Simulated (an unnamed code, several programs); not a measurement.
In2AsN as one 4-atom ordering (P3m1) on the wurtzite lattice, relaxed with PBE in the unnamed code (plane waves, PAW): space group P3m1 (No. 156), trigonal; a = 3.930 Å, c = 6.651 Å in the conventional setting, 22.25 Å³ an atom. Around N lie 4 In at 2.19–2.34 Å; around As lie 4 In at 2.57–2.69 Å; around In lie 1 N at 2.19 Å and 3 As at 2.57 Å; around In lie 3 N at 2.34 Å and 1 As at 2.69 Å. The cell was then scaled with its shape and fractional coordinates held, which makes it stiffer than a relaxed compression. Computed, not measured; no magnetism was allowed, and whether the structure is a known phase isn't checked.

```
V (Å³/atom)  E (meV/atom)
     20.910         20.17
     21.578          4.74
     22.245          0.00
     23.580         15.97
```

Task: Pass a cubic E = c₀ + c₁u + c₂u² + c₃u³, with u = V − 22.078 Å³, through these points.

Result: c₀ = 0.28, c₁ = -3.398, c₂ = 10.600, c₃ = -0.9192 (meV and Å³).

Task: Where is the minimum, and what bulk modulus follows?

Result: dE/du = 0 at u = +0.164, so V₀ = 22.24 Å³. B = V₀ d²E/dV² = 22.24 × (2c₂ + 6c₃u) = 22.24 × 20.296 = 451 meV/Å³, and 1 meV/Å³ is 0.16022 GPa: 72 GPa. A third-order Birch-Murnaghan fit to all five points gives 22.24 Å³ and 72 GPa.

Task: Predict the energy and the pressure at the withheld volume, 22.912 Å³.

Result: With u = +0.834: E ≈ 4.29 meV and P = −dE/dV ≈ -1.98 GPa. The run gives 4.25 meV and, from its stress, -1.97 GPa.

Run times: 5 of the runs behind this (PBE single point; inputs of 4 atoms) took 2.8 to 3 s of wall time each (median 2.9 s), on 2 threads of Arm Neoverse V1. Launch command: `dft run input.yaml --threads 2 --pin off --max-ram 2764MiB --backend cpu --events-out ev --progress --plain --runs-dir out`. The hosts were shared with other jobs. The unnamed code was a development build.
